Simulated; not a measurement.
All numbers below come from DFT PBE, scalar-relativistic, plane waves, PAW, and for the lanthanide a 4f-in-core norm-conserving potential. All cells share a 770 eV cutoff and Γ-centred k meshes spaced at most about 0.3 Å⁻¹ (about 0.25 or finer for metals, 2π included). No spin polarisation.

These are static total energies at zero pressure.

Question: Which of these relaxed structures of ErBe3Pd is the lowest in energy?
A.

```
CELL_PARAMETERS angstrom
4.04549 0.00000 0.00000
0.00000 4.04549 0.00000
0.00000 0.00000 4.37765
ATOMIC_POSITIONS crystal
Er 0.50000 0.50000 0.50000
Be 0.50000 0.00000 0.00000
Be 0.00000 0.50000 0.00000
Be 0.00000 0.00000 0.00000
Pd 0.00000 0.00000 0.50000
```

B.

```
CELL_PARAMETERS angstrom
4.24853 0.00000 0.00000
0.00000 4.24853 0.00000
0.00000 0.00000 4.24853
ATOMIC_POSITIONS crystal
Er 0.50000 0.50000 0.50000
Be 0.50000 0.00000 0.00000
Be 0.00000 0.50000 0.00000
Be 0.00000 0.00000 0.50000
Pd 0.00000 0.00000 0.00000
```

Answer: A. The other, B, lies 17 meV/atom higher. Forms: A P4/mmm; B antiperovskite type, Pm-3m. Counting all near atoms (those within 1.25 times the shortest distance at each site; a plus sign parts nearer from farther groups; a slash parts the counts of unlike sites): A has Er 12, Be 2/6, Pd 2; B has Er 12+8, Be 2, Pd 6. Both come from invented guesses.

The k mesh leaves some 4 meV/atom of noise in the energy of each metallic cell. Cells relaxed within their symmetry can be saddle points. Some candidate types were left out of the draw beforehand, so a known form may be missing.

The lanthanide is trivalent by construction, without f bands, f moments or other valences.
